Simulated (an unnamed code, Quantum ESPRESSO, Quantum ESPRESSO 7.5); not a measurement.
## F-SiC-H chair, 1 layer in a field-effect set-up

How rigid are the bands of F-SiC-H chair, 1 layer under field-effect doping?

Main program and level: Quantum ESPRESSO 7.5; plane-wave DFT, PBE, GBRV ultrasoft pseudopotentials (geometry by the unnamed code with PAW datasets; geometry under PBE).

### 1. Set-up

The cell holds 4 atoms: 1 H, 1 C, 1 Si and 1 F. Its edges and angles: a = 3.086 Å, b = 3.086 Å, c = 25.373 Å, α = 90.0°, β = 90.0°, γ = 120.0°. Vacuum lies along c.

This sheet is a model structure: its symmetry is held, and its stability is not tested here.

### 2. Relaxation with the unnamed code

The geometry comes first, from a plane-wave PAW code, so that the later runs on this slab share one structure.

input.yaml reads:

```yaml
crystal:
  lattice:
    - [3.0855, 0.0, 0.0]
    - [-1.54275, 2.6721213834, 0.0]
    - [0.0, 0.0, 25.3733333333]
  atoms:
    - { symbol: H, position: [0.6666666667, 0.3333333333, 0.4335260116] }
    - { symbol: C, position: [0.6666666667, 0.3333333333, 0.475696269] }
    - { symbol: Si, position: [0.3333333333, 0.6666666667, 0.500262743] }
    - { symbol: F, position: [0.3333333333, 0.6666666667, 0.5664739884] }
kpoints:
  mp_grid: { grid: [12, 12, 1] }
hamiltonian:
  xc: pbe
scf:
  occupations: { method: fermi_dirac, width: 0.05 }
  convergence: { dr2_threshold: 1.0e-08 }
efield:
  axis: 3
  dipole_correction: true
  ramp_position: 0.97
  ramp_width: 0.04
relax:
  f_tol: 0.01
  cell: { fix: [c, alpha, beta] }
output:
  write_potential: true
  write_density: true
  volumetric_format: npy
```

The run is started by

```bash
$ dft run input.yaml --threads 2 --pin off --max-ram 4096MiB --backend cpu --events-out ev --progress --plain --runs-dir out
```

Numbers of over 12 decimals in the logs are rounded to 6 here.

Log:

```text
Warning: relax.cell: scf.convergence.dr2_threshold = 1e-8 eV is looser than the 4e-10 eV advised for a relaxation that steers and ends on the stress (1e-10 eV for each atom of the cell: 4). What an SCF threshold leaves in a stress goes as its square root, and in the free energy as the threshold itself, and one threshold admits the most on a small cell: [figures from the program's tests cut] Set scf.convergence.dr2_threshold to 4e-10 eV or tighter. The threshold is an SCF's pass mark: one that does not reach it within its budget of iterations ends unconverged, or closes short of it on a stop that the run arms, and scf.convergence.dr2_threshold's page says what that costs each kind of run
Engine: dft, aarch64-unknown-linux-gnu
Pseudopotentials: kind: paw
Pseudopotential: H, paw, valence charge 1, recommended cutoff 420 eV (normal), H.paw
Pseudopotential: C, paw, valence charge 4, recommended cutoff 420 eV (normal), C.paw
Pseudopotential: Si, paw, valence charge 4, recommended cutoff 420 eV (normal), Si.paw
Pseudopotential: F, paw, valence charge 7, recommended cutoff 420 eV (normal), F.paw
Functional definition: PBE
  parameter kappa = 0.804
  parameter beta = 0.066725
  exchange = pbe_x(kappa = kappa, mu = beta*pi^2/3)
  correlation = pbe_c(beta = beta)
Crystal: 4 atoms, lattice volume = 209.199 Å³
Basis set: ecut = 420 eV, 4093 PW (Γ), exchange–correlation on 48×48×360 points (8 copies of the dense FFT grid, shifted against one another)
Bands: 12, of which v1, the nominal top of the filled ones, is band 8 counted from 1 (7 counted from 0)
Symmetry: 6 space group operations
Space group: P3m1 (ITA 156), of the structure as read, at distance tolerance 5.9e-5 Å
k-points: 19 of 144 (time reversal used)
Non-local potential: H, projectors of the file, l = 0: 2, l = 1: 1
Non-local potential: C, projectors of the file, l = 0: 2, l = 1: 2, l = 2: 1
Non-local potential: Si, projectors of the file, l = 0: 2, l = 1: 2, l = 2: 2
Non-local potential: F, projectors of the file, l = 0: 2, l = 1: 2, l = 2: 1
PAW form: soft (Blöchl's): semilocal exchange-correlation on the pseudo side does not see the compensation charge
PAW one-centre angular grid: H, 110 points (default); XC on 64 Gauss nodes
PAW one-centre angular grid: C, 110 points (default); XC on 64 Gauss nodes
PAW one-centre angular grid: Si, 110 points (default); XC on 64 Gauss nodes
PAW one-centre angular grid: F, 110 points (default); XC on 64 Gauss nodes
Initial density: superposition of atomic densities (neutral atoms: chi_scale 0, normalization atom), corrected by the library's trained network
Initial wavefunctions: pseudopotential atomic-orbital guess
Functional: x = pbe(κ = 0.804, μ = 0.219515), c = pbe(β = 0.066725)
SCF iter   1: F=—  HF=-1712.392477 eV  |F-HF|=—  |Δ(HF+E_count)|=         —  Δρ=1.75e-3  dr2=2.18e-2  ethr=1.77e-3  p=-0.206 e·Å  D=-1.78e-1 V/Å  ΔV_dip=4.52 eV  dr2_dipole=4.84e-4  V_vac-E_F(+/−)=7.29/2.77 eV  ⟨swp⟩=8.5  Hψ=1949  notcnv=0
efield: sawtooth ramp at fractional position 0.9700 (set: `efield.ramp_position`, or a place that a band, a saddle search or an elastic batch's reference lends), width 0.0400; the density the first Hamiltonian is built on has a dipole p = -0.206 e·Å; the dipole correction subtracts the counter field D = -1.78e-1 V/Å, which shifts the + side's vacuum level by +4.52 eV against the − side's; the planar-averaged density in the ramp window peaks in size at 3.1e-6 e/Å³
preconditioner: auto → none  [insulator: Δε(μ)=3.365 eV  Ē_g=11.243 eV  σ=0.050 eV  W_gap=1.00  n_scr=14 (ndim 8)  ℏωp=9.6 eV  f_vac=0.761  D(μ)=0.00/eV (n_scr^D=0)  ε∞_Penn≈1.7]
SCF iter   2: F=—  HF=-1712.395290 eV  |F-HF|=—  |Δ(HF+E_count)|=   2.81e-3  Δρ=1.82e-3  dr2=1.67e-2  ethr=1.37e-4  p=-0.189 e·Å  D=-1.64e-1 V/Å  ΔV_dip=4.15 eV  dr2_dipole=3.12e-3  V_vac-E_F(+/−)=6.83/2.68 eV  ⟨swp⟩=3.5  Hψ=624  notcnv=0
SCF iter   3: F=—  HF=-1712.391327 eV  |F-HF|=—  |Δ(HF+E_count)|=   3.96e-3  Δρ=5.58e-4  dr2=1.21e-3  ethr=1.04e-4  p=-0.210 e·Å  D=-1.82e-1 V/Å  ΔV_dip=4.61 eV  dr2_dipole=3.56e-6  V_vac-E_F(+/−)=7.17/2.56 eV  ⟨swp⟩=3.4  Hψ=433  notcnv=0
SCF iter   4: F=—  HF=-1712.391667 eV  |F-HF|=—  |Δ(HF+E_count)|=   3.39e-4  Δρ=2.49e-4  dr2=1.72e-4  ethr=7.55e-6  p=-0.217 e·Å  D=-1.88e-1 V/Å  ΔV_dip=4.76 eV  dr2_dipole=3.74e-7  V_vac-E_F(+/−)=7.21/2.45 eV  ⟨swp⟩=2.1  Hψ=463  notcnv=0
SCF iter   5: F=—  HF=-1712.391783 eV  |F-HF|=—  |Δ(HF+E_count)|=   1.16e-4  Δρ=7.53e-5  dr2=1.10e-5  ethr=1.07e-6  p=-0.219 e·Å  D=-1.89e-1 V/Å  ΔV_dip=4.80 eV  dr2_dipole=1.28e-8  V_vac-E_F(+/−)=7.22/2.42 eV  ⟨swp⟩=2.1  Hψ=392  notcnv=0
SCF iter   6: F=—  HF=-1712.391825 eV  |F-HF|=—  |Δ(HF+E_count)|=   4.14e-5  Δρ=1.57e-5  dr2=5.69e-7  ethr=6.89e-8  p=-0.219 e·Å  D=-1.90e-1 V/Å  ΔV_dip=4.81 eV  dr2_dipole=2.07e-8  V_vac-E_F(+/−)=7.23/2.42 eV  ⟨swp⟩=2.3  Hψ=430  notcnv=0
SCF iter   7: F=—  HF=-1712.391835 eV  |F-HF|=—  |Δ(HF+E_count)|=   1.06e-5  Δρ=5.33e-6  dr2=3.73e-8  ethr=3.56e-9  p=-0.219 e·Å  D=-1.90e-1 V/Å  ΔV_dip=4.81 eV  dr2_dipole=1.35e-9  V_vac-E_F(+/−)=7.23/2.42 eV  ⟨swp⟩=2.1  Hψ=356  notcnv=0
SCF iter   8: F=-1712.391835 eV  HF=-1712.391835 eV  |F-HF|=2.76e-9  |Δ(HF+E_count)|=   2.10e-8  Δρ=1.09e-6  dr2=4.92e-9  ethr=6.25e-11  p=-0.219 e·Å  D=-1.90e-1 V/Å  ΔV_dip=4.81 eV  dr2_dipole=4.40e-10  V_vac-E_F(+/−)=7.23/2.42 eV  ⟨swp⟩=10.4  Hψ=1590  notcnv=0
SCF 1 converged in 8 iterations: F = -1712.391835 eV  dr2 = 4.92e-9
  greatest PAW one-centre occupation: 0.932 electrons in one spin orbital (limit 2), on the F atom at site 3 (counted from 0), in its partial waves of l = 0
relax step   1: F+E_penalty+E_count = -1712.39183516 eV  Δ(F+E_penalty+E_count) = +0.000e0 eV  max|allowed force component| = 2.419e0 eV/Å  Δτ_max = 0.0000 Å  P = -0.472 GPa  Ω = 209.199 Å³  fix = [c, alpha, beta]  reactions: c -2.673 GPa  (8 SCF iters, accepted)
Crystal: 4 atoms, lattice volume = 214.954 Å³
Basis set: ecut = 420 eV, 4177 PW (Γ), exchange–correlation on 48×48×360 points (8 copies of the dense FFT grid, shifted against one another)
Initial density: handed on by an earlier stage of this run
Initial wavefunctions: those handed on with the density
iter 1 solved again at ethr=4.40e-4 eV; its pass at ethr=3.10e-3 eV (dr2=7.05e-2 eV) is discarded
SCF iter   1: F=—  HF=-1712.537855 eV  |F-HF|=—  |Δ(HF+E_count)|=         —  Δρ=6.34e-3  dr2=7.16e-2  ethr=4.40e-4  p=-0.225 e·Å  D=-1.90e-1 V/Å  ΔV_dip=4.81 eV  dr2_dipole=1.42e-3  V_vac-E_F(+/−)=7.20/2.39 eV  ⟨swp⟩=1.3  Hψ=1924  notcnv=0
[...]
relax step   3: F+E_penalty+E_count = -1712.55608570 eV  Δ(F+E_penalty+E_count) = -3.789e-2 eV  max|allowed force component| = 1.957e-1 eV/Å  Δτ_max = 0.0318 Å  P = +0.037 GPa  Ω = 215.210 Å³  energy of the carried Pulay correction = -3.632e-3 eV  fix = [c, alpha, beta]  reactions: c +0.177 GPa  (8 SCF iters, accepted)
[...]
relax step   4: F+E_penalty+E_count = -1712.55690170 eV  Δ(F+E_penalty+E_count) = -8.160e-4 eV  max|allowed force component| = 2.699e-2 eV/Å  Δτ_max = 0.0048 Å  P = -0.016 GPa  Ω = 214.977 Å³  energy of the carried Pulay correction = -3.493e-3 eV  fix = [c, alpha, beta]  reactions: c -0.037 GPa  (6 SCF iters, accepted)
[...]
relax step   5: F+E_penalty+E_count = -1712.55692581 eV  Δ(F+E_penalty+E_count) = -2.411e-5 eV  max|allowed force component| = 1.562e-3 eV/Å  Δτ_max = 0.0006 Å  P = -0.002 GPa  Ω = 214.957 Å³  energy of the carried Pulay correction = -3.482e-3 eV  fix = [c, alpha, beta]  reactions: c +0.000 GPa  (5 SCF iters, accepted)
Initial wavefunctions: pseudopotential atomic-orbital guess (no wavefunctions were taken with the density)
iter 1 solved again at ethr=1.23e-6 eV; its pass at ethr=3.10e-3 eV (dr2=1.97e-4 eV) is discarded
SCF iter   1: F=—  HF=-1712.560598 eV  |F-HF|=—  |Δ(HF+E_count)|=         —  Δρ=1.36e-4  dr2=5.02e-6  ethr=1.23e-6  p=-0.200 e·Å  D=-1.68e-1 V/Å  ΔV_dip=4.27 eV  dr2_dipole=1.53e-9  V_vac-E_F(+/−)=6.84/2.57 eV  ⟨swp⟩=3.7  Hψ=2628  notcnv=0
efield: sawtooth ramp at fractional position 0.9700 (set: `efield.ramp_position`, or a place that a band, a saddle search or an elastic batch's reference lends), width 0.0400; the density the first Hamiltonian is built on has a dipole p = -0.200 e·Å; the dipole correction subtracts the counter field D = -1.68e-1 V/Å, which shifts the + side's vacuum level by +4.27 eV against the − side's; the planar-averaged density in the ramp window peaks in size at 3.4e-6 e/Å³
preconditioner: auto → none  [insulator: Δε(μ)=3.505 eV  Ē_g=11.413 eV  σ=0.050 eV  W_gap=1.00  n_scr=14 (ndim 8)  ℏωp=9.5 eV  f_vac=0.772  D(μ)=0.00/eV (n_scr^D=0)  ε∞_Penn≈1.7]
SCF iter   2: F=—  HF=-1712.561241 eV  |F-HF|=—  |Δ(HF+E_count)|=   6.43e-4  Δρ=6.06e-5  dr2=1.46e-6  ethr=3.14e-8  p=-0.200 e·Å  D=-1.68e-1 V/Å  ΔV_dip=4.27 eV  dr2_dipole=8.98e-9  V_vac-E_F(+/−)=6.83/2.57 eV  ⟨swp⟩=2.1  Hψ=382  notcnv=0
SCF iter   3: F=—  HF=-1712.561418 eV  |F-HF|=—  |Δ(HF+E_count)|=   1.77e-4  Δρ=3.07e-5  dr2=5.22e-7  ethr=9.10e-9  p=-0.200 e·Å  D=-1.68e-1 V/Å  ΔV_dip=4.27 eV  dr2_dipole=3.18e-8  V_vac-E_F(+/−)=6.83/2.56 eV  ⟨swp⟩=2.5  Hψ=380  notcnv=0
SCF iter   4: F=—  HF=-1712.561489 eV  |F-HF|=—  |Δ(HF+E_count)|=   7.06e-5  Δρ=7.07e-6  dr2=1.92e-7  ethr=3.27e-9  p=-0.200 e·Å  D=-1.68e-1 V/Å  ΔV_dip=4.27 eV  dr2_dipole=2.30e-8  V_vac-E_F(+/−)=6.83/2.56 eV  ⟨swp⟩=2.1  Hψ=394  notcnv=0
iter 5 met the thresholds in force, and the SCF goes on: an eigenvalue changes by 19.28 meV, over its tolerance of 3.16 meV (output.eigenvalues, Limitations)
SCF iter   5: F=-1712.561495 eV  HF=-1712.561494 eV  |F-HF|=1.35e-6  |Δ(HF+E_count)|=   4.62e-6  Δρ=2.05e-6  dr2=2.27e-9  ethr=6.25e-11  p=-0.200 e·Å  D=-1.68e-1 V/Å  ΔV_dip=4.27 eV  dr2_dipole=1.49e-16  V_vac-E_F(+/−)=6.83/2.56 eV  ⟨swp⟩=12.6  Hψ=2098  notcnv=0
iter 6 met the thresholds in force, and the SCF goes on: an eigenvalue changes by 3.41 meV, over its tolerance of 3.16 meV (output.eigenvalues, Limitations)
SCF iter   6: F=-1712.561495 eV  HF=-1712.561495 eV  |F-HF|=2.02e-7  |Δ(HF+E_count)|=   1.15e-6  Δρ=6.37e-7  dr2=2.55e-10  ethr=1.42e-11  p=-0.200 e·Å  D=-1.68e-1 V/Å  ΔV_dip=4.27 eV  dr2_dipole=3.89e-12  V_vac-E_F(+/−)=6.83/2.56 eV  ⟨swp⟩=9.1  Hψ=1775  notcnv=0
Mixer restart at iter 6: flushing history
SCF iter   7: F=-1712.561495 eV  HF=-1712.561495 eV  |F-HF|=2.12e-10  |Δ(HF+E_count)|=   2.02e-7  Δρ=1.93e-7  dr2=2.17e-10  ethr=1.60e-12  p=-0.200 e·Å  D=-1.68e-1 V/Å  ΔV_dip=4.27 eV  dr2_dipole=2.11e-11  V_vac-E_F(+/−)=6.83/2.56 eV  ⟨swp⟩=7.6  Hψ=1579  notcnv=0
SCF 6 converged in 7 iterations: F = -1712.561495 eV  dr2 = 2.17e-10
relax step   6: F+E_penalty+E_count = -1712.56149502 eV  Δ(F+E_penalty+E_count) = -4.569e-3 eV  max|allowed force component| = 2.096e-3 eV/Å  Δτ_max = 0.0000 Å  P = +0.030 GPa  Ω = 214.957 Å³  fix = [c, alpha, beta]  reactions: c -0.002 GPa  stress off target by 4.65e-2 GPa on what of the cell is left free  SCF on the basis re-selected at this cell (its energy is not comparable with the rows above)  (7 SCF iters)
basis re-selected at this cell: Δ(F+E_penalty+E_count) = -4.569e-3 eV, ΔP = +0.032 GPa vs the last step (what re-selecting the basis moved, of the pressure what is left beyond the Pulay correction that the steps carried, after the strain that the cell walked since its last selection, with what the two solves' SCF thresholds leave and, on support functions, any second-order correction that the steps lacked; it is no m [...]
SCF converged after 7 iterations
an eigenvalue changed by more than its tolerance at an iteration that met the thresholds in force, so the SCF went on 2 times, its first undamped step at iteration 6: the last check found none over its tolerance
Free energy (F): -1712.561495 eV
Harris-Foulkes:  -1712.561495 eV  (|F-HF|=2.12e-10)
Internal energy: -1712.561495 eV  (E = F + TS)
E sigma→0 (E₀):  -1712.561495 eV
Fermi energy:    -2.674870 eV
Dipole field:    D = -0.168219 V/Å  (p = -0.199831 e·Å, saw-weighted, corrected)
Work function:   Φ+ = 6.8300 eV   Φ− = 2.5617 eV
Levels:          The Fermi level and band energies are counted from a zero that moves with the ramp; work functions are not
--- Per-component energies (eV) ---
  E_band       = -186.760798
  E_kinetic    = 355.339709
  E_local      = -9026.013242  (includes V_loc(G=0)·N_el)
  E_nonlocal   = 126.318867
  E_hartree    = 4326.758540
  E_xc         = -193.273246
  E_vxc        = -221.798214  (∫ρ·V_xc dr)
  E_paw        = -813.221532  (= ΣΔE_a)
  E_vpaw       = -76.078917  (= ΣTr[D̂ρ^β])
  E_aug_tail   = 0.000800  (compensation charges beyond the density's cutoff)
  E_efield     = 0.016808  (sawtooth field / dipole correction)
  E_vefield    = 1.953819  (∫n·V_field dr)
  E_ewald      = 3511.511801
  E_smearing   = -0.000000  (= −TS)
  E_closure    = 0.000000  (closes the sum)
  Σ components = -1712.561495   (vs F -1712.561495, Δ=0.00e0)
--- Forces (eV/Å), atoms counted from 1 ---
  atom   1  H      0.00000000    -0.00000000     0.00182087
  atom   2  C      0.00000000     0.00000000    -0.00210230
  atom   3  Si    -0.00000000    -0.00000000     0.00053371
  atom   4  F      0.00000000     0.00000000    -0.00027649
  max |Σ_I F_I| component: 2.42e-5 eV/Å
--- Stress (GPa, compression-positive) ---
        0.046534       0.000000      -0.000000
        0.000000       0.046534       0.000000
       -0.000000       0.000000      -0.001883
  P = ⅓ Tr σ = 0.0304 GPa (0.304 kbar)
--- Band table (eV; the first three rows and the last of 19) ---
  k-point 0: bands = [... 4 lower, -7.5214, -7.5214, -4.4531, -4.4531, -0.9259, 0.2220, 0.8780, 1.2112]
  k-point 1: bands = [... 4 lower, -7.5675, -7.5494, -4.9739, -4.5765, -0.7902, 0.3633, 1.1379, 1.4093]
  k-point 2: bands = [... 4 lower, -7.6913, -7.6271, -6.0760, -4.8782, -0.3950, 0.7843, 1.3963, 1.7963]
  k-point 18: bands = [... 4 lower, -9.2328, -8.6500, -7.4875, -7.0564, 2.3087, 2.6812, 4.0338, 5.0885]
--- Relaxed structure (5 steps of the walk, 5 accepted, 1 SCFs on fresh bases) ---
  F+E_penalty+E_count = -1712.56149502 eV   max|allowed force component| = 2.096e-3 eV/Å   (the final SCF, on the basis selected at the relaxed cell)
  cell:  # Å, volume = 214.9565 Å³
    - [3.127672, 0, 0]
    - [-1.563836, 2.708644, 0]
    - [0, 0, 25.3733333333]
  atoms:
    - { symbol: H, position: [0.666667, 0.333333, 0.434481] }
    - { symbol: C, position: [0.666667, 0.333333, 0.478120] }
    - { symbol: Si, position: [0.333333, 0.666667, 0.500196] }
    - { symbol: F, position: [0.333333, 0.666667, 0.563162] }
```

Run time: 16 s. Hardware: 2 threads of Arm Neoverse V2, shared host; peak memory 0.41 GiB.

Step by step:

```csv
step,energy less that of the first step (eV),largest force component (eV/Å),pressure (GPa),volume (Å³)
1,0.0000,2.4190,-0.47,209.20
2,-0.1264,1.5540,-0.42,214.95
3,-0.1643,0.1957,0.04,215.21
4,-0.1651,0.0270,-0.02,214.98
5,-0.1651,0.0016,0.00,214.96
6*,-0.1697,0.0021,0.03,214.96
```

Relaxation steps marked * repeat the geometry before them on a plane-wave basis chosen anew for their cell, so energy and pressure can jump there.

Forces are held to the 6 operations that the run works with; a distortion that breaks them can't arise in this run.

```csv
cell as run,before,after,change
a (Å),3.086,3.128,+1.4 %
b (Å),3.086,3.128,+1.4 %
```

The atoms that moved most (Å, along periodic axes as changes of fractional coordinates times the final cell, across vacuum about the mean position):

```csv
atom,dx,dy,dz,length
F4,0.000,0.000,-0.084,0.084
C2,0.000,0.000,0.061,0.061
H1,0.000,0.000,0.024,0.024
```

Numbers from this step:

```
free energy                                                      : -1712.5615 eV
Fermi energy                                                     : -2.675 eV
gap by band count                                                : 3.527 eV
symmetry operations                                              : 6
dipole along the normal                                          : -0.1998 e·Å
vacuum level at the upper face over a Fermi level inside the gap : 6.830 eV
vacuum level at the lower face over a Fermi level inside the gap : 2.562 eV
```

(Continued in part 2 of 8.)

[Logs are printed without paths, hosts, clocks, repeated set-up lines and the standing remarks that a program may print on its own settings, such as how far it seeks lower states.]

[Hosts, paths, dates, database ids (printed as entryN), source tags and the programs' standing remarks are cut or masked in the printed files.]

[Maps of the electrostatic potential energy from the unnamed code leave out the sawtooth potential of an applied field or a dipole correction, so their vacuum need not be flat; planar profiles and work functions include it.]
